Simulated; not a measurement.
## MgBr₂ (CdI2 type): gap against strain (uniaxial along z, other directions held)

MgBr₂, CdI2 type, relaxed with r2SCAN+rVV10, then strained (uniaxial along z, other directions held; changes of length per length, axes as in the cell below) with the atoms relaxed again within the symmetry that is left. The symmetry is P-3m1 (No. 164, trigonal); a = 3.827 Å, c = 6.269 Å in the conventional setting, 26.51 Å³ an atom. Mg has 6 Br at 2.67 Å; Br has 3 Mg at 2.67 Å. The values are computed, spin-unpolarised, and not measurements.

```yaml
crystal:
  lattice:
    - [3.82742, 0.00000, 0.00000]
    - [-1.91371, 3.31464, 0.00000]
    - [0.00000, 0.00000, 6.26934]
  atoms:
    - { symbol: Mg, position: [0.00000, 0.00000, 0.00000] }
    - { symbol: Br, position: [0.33333, 0.66667, 0.23923] }
    - { symbol: Br, position: [0.66667, 0.33333, 0.76077] }
```

Gaps are the least over each mesh (PBE 12×12×4, r2SCAN 12×12×4, HSE06 6×6×4 when unstrained) and the special points, which keep their unstrained names.

```tsv
strain (%)	gap, PBE (eV)	gap, r2SCAN (eV)	gap, HSE06 (eV)	edges, HSE06
-2.15	4.281	5.124	5.500	Γ
-0.49	4.345	5.185	5.565	Γ
0.0	4.363	5.203	5.584	Γ
```

Question: Estimate the row for a strain of +5.0 %.

Answer:
```tsv
strain (%)	gap, PBE (eV)	gap, r2SCAN (eV)	gap, HSE06 (eV)	edges, HSE06
+5.0	4.521	5.354	5.733	Γ
```

Between zero and the nearest strains the slope of the HSE06 gap against strain is +0.039 eV per percent for negative and +0.030 for positive strain.

The runs are scalar-relativistic, without spin-orbit coupling.

The meshes of the hybrids are coarse, so their gaps aren't converged to the digits shown.

Wall-clock times with 3 atoms in the input: PBE single point (4 runs), 1.5 to 4.3 s each; r2SCAN single point (4 runs), 3.7 to 9.7 s each; HSE06 single point (4 runs), 30 s to 2.2 min each. They ran on 2 to 4 threads of Arm Neoverse V1 (where recorded). The times give a sense of scale, and aren't a controlled comparison. Some hosts were shared with other jobs. The program was a development build.
